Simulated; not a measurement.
The calculation used DFT PBE, scalar-relativistic, plane waves, PAW. Settings: cutoff 420 eV, Γ-centred meshes spaced at most about 0.3 Å⁻¹, and about 0.25 Å⁻¹ or finer for metals (2π included), Gaussian smearing. No spin polarisation in the final relaxations.

These are static total energies at zero pressure. All come from trial cells, and lower structures may exist.

Problem. Which of these relaxed structures of TlF₃ is the lowest in energy?
1.

Space group Fm-3m (No. 225). a = 5.663 Å, b = 5.663 Å, c = 5.663 Å, α = 90.00°, β = 90.00°, γ = 90.00°
| atom | site | symmetry | x | y | z |
| --- | --- | --- | --- | --- | --- |
| Tl | 4a | m-3m | 0.0000 | 0.0000 | 0.0000 |
| F | 8c | -43m | 0.2500 | 0.7500 | 0.7500 |
| F | 4b | m-3m | 0.5000 | 0.0000 | 0.0000 |

2.

Space group Cc (No. 9). a = 5.130 Å, b = 8.641 Å, c = 5.582 Å, α = 90.00°, β = 94.74°, γ = 90.00°
```csv
atom,site,symmetry,x,y,z
Tl,4a,1,0.5002,0.3330,0.0011
F,4a,1,0.1560,0.0413,0.8287
F,4a,1,0.6575,0.2022,0.7061
F,4a,1,0.6848,0.1388,0.2089
```

Solution. 2. It has space group Cc (No. 9); the next, 1, with the BiF3 (D0_3) type, space group Fm-3m (No. 225), lies 0.37 eV/atom higher. Counting F atoms around Tl (those within 1.25 times the shortest such distance or 1.15 times the sum of covalent radii; a plus sign parts nearer from farther groups; the shortest distance is added where it is long for a bond), the lowest has Tl 6 and the next has Tl 8+6 from 2.5 Å.

These runs have no spin–orbit coupling, which can matter for Tl. Cells relaxed within their symmetry can be saddle points. The Cc cell of TlF3 came from shaking the Fm-3m one. The part of the Crystallography Open Database at hand lists TlF3 in space group No. 62, which no cell shown has. Some structure types and database cells were kept out of the candidates from the start, so a known form may be missing.

Of two of the runs behind this (PBE cell relaxation; inputs of 4 to 8 atoms), the shorter needed 12 s of wall time and the longer 2.3 min, on one thread of Intel Xeon Platinum 8488C (Sapphire Rapids). Launch command: `dft run input.yaml --threads 1 --pin off --max-ram 2048MiB --backend cpu --events-out ev --progress --plain --runs-dir out`. The hosts were shared, and the program was a development build.
